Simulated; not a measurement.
# CsH: a single-point run

The task is a single-point run on CsH. The structure is shown as the input types it. The cell is built on a prototype (h-MgO type) and needn't be the phase found in nature.

Computed with an electronic-structure code (density functional or hybrid calculation with the settings of its input, plane waves (as first typed), unless a step's input says otherwise).

1 further run of the same task is left out (it didn't finish).

### Step 1. The starting structure

The structure is hexagonal, space group P6_3/mmc (No. 194). Conventional cell: a = 5.339 Å, b = 5.339 Å, c = 6.352 Å, α = 90.00°, β = 90.00°, γ = 120.00°. Around Cs (site symmetry -6m2) lie 5 H at 3.08 to 3.18 Å. H (site symmetry -6m2) is surrounded by 5 Cs at 3.08 to 3.18 Å.

As a file:

```cif
data_structure
_symmetry_space_group_name_H-M 'P 1'
_symmetry_Int_Tables_number 1
_cell_length_a 5.3394
_cell_length_b 5.3394
_cell_length_c 6.3516
_cell_angle_alpha 90.000
_cell_angle_beta 90.000
_cell_angle_gamma 120.000
_cell_volume 156.82
loop_
_atom_site_label
_atom_site_type_symbol
_atom_site_fract_x
_atom_site_fract_y
_atom_site_fract_z
_atom_site_occupancy
Cs1 Cs 0.33333 0.66667 0.25000 1
Cs2 Cs 0.66667 0.33333 0.75000 1
H1 H 0.66667 0.33333 0.25000 1
H2 H 0.33333 0.66667 0.75000 1
```

### Step 2. The calculation

The input, input.yaml:

```yaml
crystal:
  lattice:
    - [5.3393688931, 0.0, 0.0]
    - [-2.6696844466, 4.6240291016, 0.0]
    - [0.0, 0.0, 6.3515752115]
  atoms:
    - { symbol: Cs, position: [0.3333333333, 0.6666666667, 0.25] }
    - { symbol: Cs, position: [0.6666666667, 0.3333333333, 0.75] }
    - { symbol: H, position: [0.6666666667, 0.3333333333, 0.25] }
    - { symbol: H, position: [0.3333333333, 0.6666666667, 0.75] }
kpoints:
  mp_grid: { grid: [6, 6, 4] }
hamiltonian:
  xc: pbe
scf:
  occupations: { method: fixed }
  n_extra_bands: 5
  max_iter: 52
output:
  forces: true
  stress: true
  eigenvalues: true
basis:
  ecutrho_ratio: 1
```

Launch:

```
> dft run input.yaml --threads 4 --pin off --max-ram 3686MiB --backend cpu --events-out ev --progress --plain --runs-dir out
```

Q: Will this input give a usable result? If not, why, and what should change?

The run converged and reported no error, with warnings (cutoff below recommended). Its log warns: «basis.ecutrho_ratio = 1 (ecutrho = 420 eV) is below the records' recommended 1680 eV»

Look at the input: basis.ecutrho_ratio is 1. The grid or cutoff for the density and potential is too coarse for the wavefunction basis: a density holds Fourier components up to twice the waves' wavevector.

The test: delete basis.ecutrho_ratio (the default then holds).

Of two timed runs behind this (inputs of 4 atoms), the shorter needed 1.6 s of wall time and the longer 1.7 s, on 4 threads of Intel Xeon Platinum 8259CL (Skylake/Cascade Lake). For example: PBE single point, 1.6 s. The hosts were shared, and the program was a development build.
